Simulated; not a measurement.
# GeS: a single-point run

Aim: a sound single-point run of GeS. The structure is shown as the input types it. The cell is built on a prototype (rocksalt) and needn't be the phase found in nature.

Computed with an electronic-structure code (density functional or hybrid calculation with the settings of its input, plane waves (as first typed), unless a step's input says otherwise).

3 further runs of the same task are left out: 1 for a known fault of the program, 2 that didn't finish.

## 1. Starting point

Symmetry: Fm-3m, No. 225, cubic system. Conventional cell: a = 5.393 Å, b = 5.393 Å, c = 5.393 Å, α = 90.00°, β = 90.00°, γ = 90.00°. Ge (site symmetry m-3m) has 6 S at 2.70 Å as nearest neighbours. S (site symmetry m-3m) has 6 Ge at 2.70 Å as nearest neighbours.

As a file:

```xyz
2
Lattice="0.0000 2.6967 2.6967 2.6967 0.0000 2.6967 2.6967 2.6967 0.0000" Properties=species:S:1:pos:R:3 pbc="T T T"
Ge    0.0000    0.0000    0.0000
S     2.6967    2.6967    2.6967
```

## 2. Input and run

Contents of input.yaml:

```yaml
crystal:
  lattice:
    - [0.0, 2.696718612, 2.696718612]
    - [2.696718612, 0.0, 2.696718612]
    - [2.696718612, 2.696718612, 0.0]
  atoms:
    - { symbol: Ge, position: [0.0, 0.0, 0.0] }
    - { symbol: S, position: [0.5, 0.5, 0.5] }
kpoints:
  mp_grid: { grid: [6, 6, 6] }
hamiltonian:
  xc: pbe
scf:
  occupations: { method: fixed }
  n_extra_bands: 4
  max_iter: 54
output:
  forces: true
  stress: true
  eigenvalues: true
basis:
  ecutrho_ratio: 1
```

The run is started by

```
> dft run input.yaml --threads 4 --pin off --max-ram 3686MiB --backend cpu --events-out ev --progress --plain --runs-dir out
```

The program printed:

```text
Warning: basis.ecutrho_ratio = 1 (ecutrho = 420 eV) is below the records' recommended 1680 eV
settings of this run that can trade accuracy for cost: basis.ecutrho_ratio < 4. Do not mix this run's numbers with those of runs without the same settings; the input reference describes each key
Warning: RAYON_NUM_THREADS=4 ignored (pool sized by the plan → 4); use --threads N
scf.n_extra_bands = 4 over 10 filled bands (N_el = 20.0): the run solves 14 bands
Engine: dft, aarch64-unknown-linux-gnu
Pseudopotentials: kind: paw
Pseudopotential: Ge, paw, valence charge 14, recommended cutoff 420 eV (normal), Ge.paw
Pseudopotential: S, paw, valence charge 6, recommended cutoff 420 eV (normal), S.paw
Functional definition: PBE
  parameter kappa = 0.804
  parameter beta = 0.06672455060314922
  exchange = pbe_x(kappa = kappa, mu = beta*pi^2/3)
  correlation = pbe_c(beta = beta)
Crystal: 2 atoms, lattice volume = 39.223 Å³
Basis set: ecut = 420 eV, 749 PW (Γ), exchange–correlation on 40×40×40 points (8 copies of the dense FFT grid, shifted against one another)
Bands: 14, of which v1, the nominal top of the filled ones, is band 10 counted from 1 (9 counted from 0)
Symmetry: 48 space group operations
Space group: Fm-3m (ITA 225), of the structure as read, at distance tolerance 3.4e-5 Å
k-points: 16 of 216
Non-local potential: Ge, projectors of the file, l = 0: 2, l = 1: 2, l = 2: 3, l = 3: 1
Non-local potential: S, projectors of the file, l = 0: 2, l = 1: 2, l = 2: 2
PAW form: soft (Blöchl's): semilocal exchange-correlation on the pseudo side does not see the compensation charge
PAW one-centre angular grid: Ge, 590 points (default); XC on 64 Gauss nodes
PAW one-centre angular grid: S, 110 points (default); XC on 64 Gauss nodes
Initial density: superposition of atomic densities (neutral atoms: chi_scale 0, normalization atom), corrected by the library's trained network
Initial wavefunctions: pseudopotential atomic-orbital guess
Functional: x = pbe(κ = 0.804, μ = 0.2195149727645171), c = pbe(β = 0.06672455060314922)
SCF iter   1: F=—  HF=-5200.148422 eV  |F-HF|=—  |Δ(HF+E_count)|=         —  Δρ=3.69e-3  dr2=2.49e-3  ethr=1.77e-3  ⟨swp⟩=4.3  Hψ=1080  notcnv=0  defer=14
preconditioner: auto → none  [insulator: Δε(μ)=0.249 eV  Ē_g=20.066 eV  n_scr=14 (ndim 8)  ℏωp=26.5 eV  f_vac=0.172  ε∞_Penn≈2.7]
SCF iter   2: F=—  HF=-5200.146933 eV  |F-HF|=—  |Δ(HF+E_count)|=   1.49e-3  Δρ=8.91e-4  dr2=1.94e-4  ethr=1.25e-5  ⟨swp⟩=2.0  Hψ=548  notcnv=0  defer=28
SCF iter   3: F=—  HF=-5200.146916 eV  |F-HF|=—  |Δ(HF+E_count)|=   1.71e-5  Δρ=5.67e-4  dr2=4.71e-5  ethr=9.72e-7  ⟨swp⟩=2.6  Hψ=383  notcnv=0  defer=24
SCF iter   4: F=—  HF=-5200.146963 eV  |F-HF|=—  |Δ(HF+E_count)|=   4.72e-5  Δρ=4.67e-5  dr2=7.61e-7  ethr=2.35e-7  ⟨swp⟩=2.1  Hψ=300  notcnv=0  defer=10
SCF iter   5: F=—  HF=-5200.146963 eV  |F-HF|=—  |Δ(HF+E_count)|=   4.77e-7  Δρ=2.06e-5  dr2=2.01e-7  ethr=3.80e-9  ⟨swp⟩=2.0  Hψ=376  notcnv=0  defer=11
SCF iter   6: F=-5200.146962 eV  HF=-5200.146962 eV  |F-HF|=2.46e-8  |Δ(HF+E_count)|=   1.83e-8  Δρ=5.59e-6  dr2=8.96e-9  ethr=5.00e-10  ⟨swp⟩=6.1  Hψ=980  notcnv=0
SCF 1 converged in 6 iterations: F = -5200.146962 eV  dr2 = 8.96e-9
SCF converged after 6 iterations
Free energy (F): -5200.146962 eV
Harris-Foulkes:  -5200.146962 eV  (|F-HF|=2.46e-8)
Internal energy: -5200.146962 eV  (E = F + TS)
E sigma→0 (E₀):  -5200.146962 eV
Fermi energy:    9.084798 eV
--- Per-component energies (eV) ---
  E_band       = -141.355728
  E_kinetic    = 215.051132
  E_local      = -2465.463802  (includes V_loc(G=0)·N_el)
  E_nonlocal   = 442.425143
  E_hartree    = 1065.923076
  E_xc         = -172.305556
  E_vxc        = -151.300082  (∫ρ·V_xc dr)
  E_paw        = -2614.353281  (= ΣΔE_a)
  E_vpaw       = -306.829125  (= ΣTr[D̂ρ^β])
  E_aug_tail   = -7.091053  (compensation charges beyond the density's cutoff)
  E_ewald      = -1664.332620
  E_smearing   = -0.000000  (= −TS)
  E_closure    = 0.000000  (closes the sum)
  Σ components = -5200.146962   (vs F -5200.146962, Δ=0.00e0)
--- Forces (eV/Å), atoms counted from 1 ---
  atom   1  Ge     0.00000000     0.00000000     0.00000000
  atom   2  S     -0.00000000    -0.00000000    -0.00000000
  max |Σ_I F_I| component: 5.49e-25 eV/Å
--- Stress (GPa, compression-positive) ---
       35.123198       0.000000      -0.000000
       -0.000000      35.123198       0.000000
       -0.000000       0.000000      35.123198
  P = ⅓ Tr σ = 35.1232 GPa (351.232 kbar)
--- Band table (eV; the first three rows and the last of 16) ---
  k-point 0: bands = ["-16.6733", "-16.6733", "-16.6703", "-16.6703", "-16.6703", "-6.2095", "3.9988", "6.2166", "6.2166", "6.2166", "13.5348", "13.5348", "13.5348", "14.9289"]
  k-point 1: bands = ["-16.6741", "-16.6741", "-16.6699", "-16.6687", "-16.6687", "-5.9071", "2.4881", "6.2256", "6.2256", "7.2692", "12.0755", "12.0755", "12.1474", "15.2877"]
  k-point 2: bands = ["-16.6760", "-16.6760", "-16.6692", "-16.6649", "-16.6649", "-5.1125", "0.3596", "6.3013", "6.3013", "8.3283", "10.4203", "10.4203", "10.4392", "16.5740"]
  k-point 15: bands = ["-16.6838", "-16.6712", "-16.6707", "-16.6636", "-16.6599", "-4.0362", "0.8727", "2.5469", "3.6416", "6.6555", "11.6479", "13.0998", "14.8961", "15.5233"]
settings of this run that can trade accuracy for cost: basis.ecutrho_ratio < 4. Do not mix this run's numbers with those of runs without the same settings; the input reference describes each key
```

It took 0.36 s on 4 threads of Arm Neoverse V2, shared host; peak memory 0.28 GiB.

## 3. A second look at the input

The program finished normally, with warnings (cutoff below recommended). It gives a pressure of 35 GPa, which is large; a structure far from rest gives such values too, whatever the setting.

Look at the input: basis.ecutrho_ratio is 1. The density cutoff must be at least four times the energy cutoff of the waves.

Run again and compare: delete basis.ecutrho_ratio (the default then holds).

## 4. A check with that setting changed

Besides the cure, the input differs in scf.max_iter, output requests.

Edit input.yaml of step 2 so:

```diff
@@ -15,3 +15,2 @@
   n_extra_bands: 4
-  max_iter: 54
 output:
@@ -20,3 +19,5 @@
   eigenvalues: true
-basis:
-  ecutrho_ratio: 1
+  write_density: true
+  write_potential: true
+  elf: true
+  volumetric_format: npy
```

The run is started by

```
> dft run input.yaml --threads 4 --pin off --max-ram 3686MiB --backend cpu --events-out ev --progress --plain --runs-dir out
```

From the output:

```text
[...]
Basis set: ecut = 420 eV, 749 PW (Γ), exchange–correlation on 54×54×54 points (8 copies of the dense FFT grid, shifted against one another)
[...]
k-points: 16 of 216
[...]
SCF iter   1: F=—  HF=-5197.471390 eV  |F-HF|=—  |Δ(HF+E_count)|=         —  Δρ=1.39e-3  dr2=1.14e-3  ethr=1.77e-3  ⟨swp⟩=4.4  Hψ=1078  notcnv=0  defer=17
preconditioner: auto → none  [insulator: Δε(μ)=0.203 eV  Ē_g=19.802 eV  n_scr=14 (ndim 8)  ℏωp=26.5 eV  f_vac=0.000  ε∞_Penn≈2.8]
SCF iter   2: F=—  HF=-5197.470638 eV  |F-HF|=—  |Δ(HF+E_count)|=   7.52e-4  Δρ=5.99e-4  dr2=1.88e-4  ethr=5.68e-6  ⟨swp⟩=2.6  Hψ=502  notcnv=0  defer=27
[...]
SCF iter   5: F=—  HF=-5197.470670 eV  |F-HF|=—  |Δ(HF+E_count)|=   3.16e-6  Δρ=9.48e-5  dr2=3.19e-6  ethr=3.73e-9  ⟨swp⟩=2.0  Hψ=384  notcnv=0  defer=11
SCF iter   6: F=-5197.470667 eV  HF=-5197.470667 eV  |F-HF|=2.80e-9  |Δ(HF+E_count)|=   3.37e-6  Δρ=3.93e-6  dr2=6.20e-9  ethr=5.00e-10  ⟨swp⟩=8.2  Hψ=1691  notcnv=0
[...]
SCF converged after 6 iterations
Free energy (F): -5197.470667 eV
[...]
E sigma→0 (E₀):  -5197.470667 eV
Fermi energy:    9.084969 eV
[...]
  P = ⅓ Tr σ = 1.1618 GPa (11.618 kbar)
[...]
```

Run time: 0.41 s. Hardware: 4 threads of Arm Neoverse V2, shared host; peak memory 0.29 GiB.

Axes a, b and c in the maps are those of this run's conventional cell (a, b, c = 5.393, 5.393, 5.393 Å).

Density in a lattice plane of the grid's cell (edges 5.39 and 5.39 Å, at 0.000 of the third edge), which holds Ge and S.

Ten even steps from ' ' (-0.01 e/Å³) to '@' (56.34 e/Å³):
```
==::                                          ::
                                                
                                                
                                                
                                                
                                                
                                                
                                                
                      ::==::                    
                    ..++@@++..                  
                      ::==::                    
                                                
                                                
                                                
                                                
                                                
                                                
                                                
==::                                          ::
@@++..                                      ..++
```
Columns run along the first of these edges and rows up along the second, over one cell in 24 and 20 even steps from the bottom left corner. Atoms in the plane (fractional): Ge at (0.00, 0.00), Ge at (0.50, 0.50), S at (0.00, 0.50), S at (0.50, 0.00).

ELF in the same plane.

Values, 12 rows by 12 columns:
```
0.12 0.30 0.39 0.38 0.78 0.78 0.52 0.78 0.78 0.38 0.39 0.30
0.41 0.39 0.28 0.17 0.53 0.78 0.84 0.78 0.53 0.17 0.28 0.39
0.47 0.38 0.17 0.07 0.17 0.38 0.47 0.38 0.17 0.07 0.17 0.38
0.84 0.78 0.53 0.17 0.28 0.39 0.41 0.39 0.28 0.17 0.53 0.78
0.52 0.78 0.78 0.38 0.39 0.30 0.12 0.30 0.39 0.38 0.78 0.78
0.02 0.52 0.84 0.47 0.41 0.12 0.40 0.12 0.41 0.47 0.84 0.52
0.52 0.78 0.78 0.38 0.39 0.30 0.12 0.30 0.39 0.38 0.78 0.78
0.84 0.78 0.53 0.17 0.28 0.39 0.41 0.39 0.28 0.17 0.53 0.78
0.47 0.38 0.17 0.07 0.17 0.38 0.47 0.38 0.17 0.07 0.17 0.38
0.41 0.39 0.28 0.17 0.53 0.78 0.84 0.78 0.53 0.17 0.28 0.39
0.12 0.30 0.39 0.38 0.78 0.78 0.52 0.78 0.78 0.38 0.39 0.30
0.40 0.12 0.41 0.47 0.84 0.52 0.02 0.52 0.84 0.47 0.41 0.12
```
Columns run along the first of these edges and rows up along the second, over one cell in 12 and 12 even steps from the bottom left corner. Atoms in the plane (fractional): Ge at (0.00, 0.00), Ge at (0.50, 0.50), S at (0.00, 0.50), S at (0.50, 0.00).

Both are smooth fields of the valence electrons: close to the nuclei they are not physical.

The highest ELF values outside the cores: 0.86 in the shell around S, 0.8 Å from S.

| run | ending | energy change | pressure (GPa) | gap (eV) | force (eV/Å) | cycles | time |
| --- | --- | --- | --- | --- | --- | --- | --- |
| first try | converged | -1.34 eV/atom | 35.1 | 0.26 | 0.00 | 6 | 0.36 s |
| second try | converged | 0 | 1.2 | 0.21 | 0.00 | 6 | 0.41 s |

## 5. Results

| quantity | value |
| --- | --- |
| first try | converged, 6 SCF cycles |
| fault in the input | density grid too coarse |
| second try | converged, 6 SCF cycles |
| energy (zero set by the potentials) | -5197.4707 eV |
| pressure | 1.16 GPa |
| gap on the mesh | 0.21 eV |
| largest force | 0.000 eV/Å |

Both runs converge, but the first lies -1.34 eV/atom from the second; on mending, the pressure goes from 35.1 to 1.2 GPa, the gap on the mesh goes from 0.26 to 0.21 eV. The second, on usual settings, is the one to trust of the two, though its own convergence isn't tested here.
